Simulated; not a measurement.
**TaN: the effect of functional**

TaN:

```
Ta N
1.0
     3.66304    0.00000    0.00000
     0.00000    3.66304    0.00000
     0.00000    0.00000    4.56049
Ta N
2 2
Cartesian
  0.0000 1.8315 0.0000
  1.8315 0.0000 2.2802
  0.0000 0.0000 1.1401
  0.0000 0.0000 3.4204
```

The cell comes from a database or a generator and needn't be the stable form of this composition.

Alike in all runs:

| Quantity | Value |
| --- | --- |
| Program | unnamed code |
| Potentials or basis | built-in PAW |
| k mesh | 4 × 4 × 4 |
| Occupations | fermi-dirac, width 0.05 eV |
| Spin | no spin polarisation |

```tsv
functional	cutoff	pressure (GPa)
LDA	420 eV (not typed: the program's choice for these potentials)	-28.9
PBEsol	420 eV (not typed: the program's choice for these potentials)	-25.1
r2SCAN	500 eV (not typed: the program's choice for these potentials)	?
HSE06	420 eV (not typed: the program's choice for these potentials)	-24.7
PBE0	420 eV (not typed: the program's choice for these potentials)	-24.8
r2SCAN0	500 eV (not typed: the program's choice for these potentials)	-26.5
```

What does the run with functional r2SCAN give?

Pressure -23.0 GPa.

Caveats: all runs use coarse meshes; the PAW data sets come from PBE, with cores solved anew for the run's functional, which leaves a small shift of forces and pressure; the thresholds are loose for stress (some runs); the pressure on the cell as given is tens of GPa (some runs).

Wall time of the runs with 4 atoms in the input: PBEsol band structure, 2.7 s; LDA band structure, 4.2 s; r2SCAN band structure, 6.1 s; PBE0 single point, 26 s; r2SCAN0 single point, 29 s; HSE06 band structure, 2 min. They ran on 2 threads of Arm Neoverse V2. The times give a sense of scale, and aren't a controlled comparison. The hosts were shared, and the program was a development build.
